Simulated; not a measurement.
The calculation used DFT PBE, scalar-relativistic, plane waves, PAW. Cutoff 420 eV, Γ-centred meshes of about 0.25 Å⁻¹ or finer for metals and 0.3 Å⁻¹ for insulators (2π included), Gaussian smearing. No spin polarisation.

Temperature and zero-point effects are left out.

Two forms of HfTi₂Ge₃ were relaxed alike.

A.

```
CELL_PARAMETERS angstrom
-1.87903 2.65040 5.54974
1.87903 -2.65040 5.54974
1.87903 2.65040 -5.54974
ATOMIC_POSITIONS crystal
Hf 0.00000 0.00000 0.00000
Ti 0.66394 0.66394 0.00000
Ti 0.33606 0.33606 0.00000
Ge 0.82526 0.32526 0.50000
Ge 0.17474 0.67474 0.50000
Ge 0.50000 0.00000 0.50000
```

B.

```
CELL_PARAMETERS angstrom
3.73890 0.00000 0.00000
0.00000 3.73890 0.00000
0.00000 0.00000 7.53103
ATOMIC_POSITIONS crystal
Hf 0.50000 0.50000 0.00000
Ti 0.50000 0.00000 0.63637
Ti 0.00000 0.50000 0.36363
Ge 0.50000 0.00000 0.29177
Ge 0.00000 0.50000 0.70823
Ge 0.00000 0.00000 0.00000
```

Question: Which is lower in energy, and by how much?

Answer: B is lower, by 8 meV/atom. A has space group Immm (No. 71), 18.4 Å³/atom and no gap on its mesh; B has space group P-4m2 (No. 115), 17.5 Å³/atom and no gap. Counting Ge atoms around Hf and Ti (those within 1.25 times the shortest such distance or 1.15 times the sum of covalent radii; a plus sign parts nearer from farther groups), A has Hf 6, Ti 6 and B has Hf 4+4, Ti 5. The denser one is the lower, and pressure would at first widen the difference. Both come from trial cells of a structure search, whose lowest cell (Cmcm, 17.0 Å³/atom) lies 84 meV/atom below the lower of the two.

The k mesh leaves some 4 meV/atom of noise in the energy of each metallic cell. Spin–orbit coupling, which can matter for Hf, is left out. Trial moments fell under 0.15 μB along the way in Immm and P-4m2; another start might hold them. Cells relaxed within their symmetry can be saddle points. Some structure types and database cells were kept out of the candidates from the start, so a known form may be missing.

Wall-clock times, where recorded: PBE single point (2 runs, 6 atoms), 35 to 49 s each; PBE cell relaxation (3 runs, 6 to 12 atoms), 2.6 to 4.5 min each. They ran on one thread of Intel Xeon Platinum 8375C (Ice Lake). Launch command: `dft run input.yaml --threads 1 --pin off --max-ram 2560MiB --backend cpu --events-out ev --progress --plain --runs-dir out`. The times give a sense of scale, and aren't a controlled comparison. The hosts were shared with other jobs. The program was a development build.
